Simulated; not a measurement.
Method: DFT PBE, scalar-relativistic, plane waves, PAW. All cells share a 420 eV cutoff and Γ-centred k meshes spaced at most about 0.3 Å⁻¹ (about 0.25 or finer for metals, 2π included). No spin polarisation.

Each guess is relaxed in cell and atoms at zero pressure, on a coarse mesh first where it starts far from rest and then on a converged one. The steps can't lower the symmetry of the start, but it can rise. Energies are static (0 K, no zero-point motion).

Two unrelaxed guesses for Hf3Si2:

A.

```yaml
crystal:
  lattice:
    - [4.73565, 0.00000, 0.00000]
    - [-2.36783, 4.10119, 0.00000]
    - [0.00000, 0.00000, 5.62516]
  atoms:
    - { symbol: Hf, position: [0.50000, 0.00000, 0.00000] }
    - { symbol: Hf, position: [0.00000, 0.50000, 0.00000] }
    - { symbol: Hf, position: [0.50000, 0.50000, 0.00000] }
    - { symbol: Si, position: [0.00000, 0.00000, 0.77758] }
    - { symbol: Si, position: [0.00000, 0.00000, 0.22242] }
```

B.

```yaml
crystal:
  lattice:
    - [4.39800, 0.00000, 0.00000]
    - [0.00000, 4.39800, 0.00000]
    - [0.00000, 0.00000, 4.39800]
  atoms:
    - { symbol: Hf, position: [0.50000, 0.00000, 0.00000] }
    - { symbol: Hf, position: [0.00000, 0.50000, 0.00000] }
    - { symbol: Hf, position: [0.00000, 0.00000, 0.50000] }
    - { symbol: Si, position: [0.50000, 0.50000, 0.50000] }
    - { symbol: Si, position: [0.00000, 0.00000, 0.00000] }
```

Question: Do they relax into the same structure? If not, which is lower?

Answer: No. B ends lower, by 295 meV/atom. A: P6/mmm at 21.9 Å³/atom → P6/mmm at 25.0 Å³/atom; B: Pm-3m at 17.0 Å³/atom → Pm-3m at 22.4 Å³/atom. Counting Si atoms around Hf (those within 1.25 times the shortest such distance or 1.15 times the sum of covalent radii, 1.27 where that leaves under three; a plus sign parts nearer from farther groups), the end of A has Hf 4 and the end of B has Hf 2+4. The end of A holds Si–Si chains (shortest 2.35 Å); in the end of B the shortest Si–Si distance is 4.18 Å. End of A. Conventional cell: a = 5.525 Å, c = 4.731 Å. Hf is surrounded by 4 Hf at 2.76 Å and 4 Si at 3.00 Å; around Si lie 2 Si at 2.35–2.38 Å and 6 Hf at 3.00 Å. End of B. Conventional cell: a = 4.822 Å. Around Hf lie 2 Si at 2.41 Å, 4 Si at 3.41 Å and 8 Hf at 3.41 Å; Si on its first site is surrounded by 6 Hf at 2.41 Å; Si on its second site is surrounded by 12 Hf at 3.41 Å.

Ends held by symmetry can be saddle points. Neither end is the lowest form computed: that has space group P4/mbm (No. 127), is reached from a Materials Project cell and lies 1.18 eV/atom below the better end. Even the lowest of the cells shown lies +0.38 eV/atom against the elements. Spin–orbit coupling, which can matter for Hf, is left out. Some candidate types were left out of the draw beforehand, so a known form may be missing.
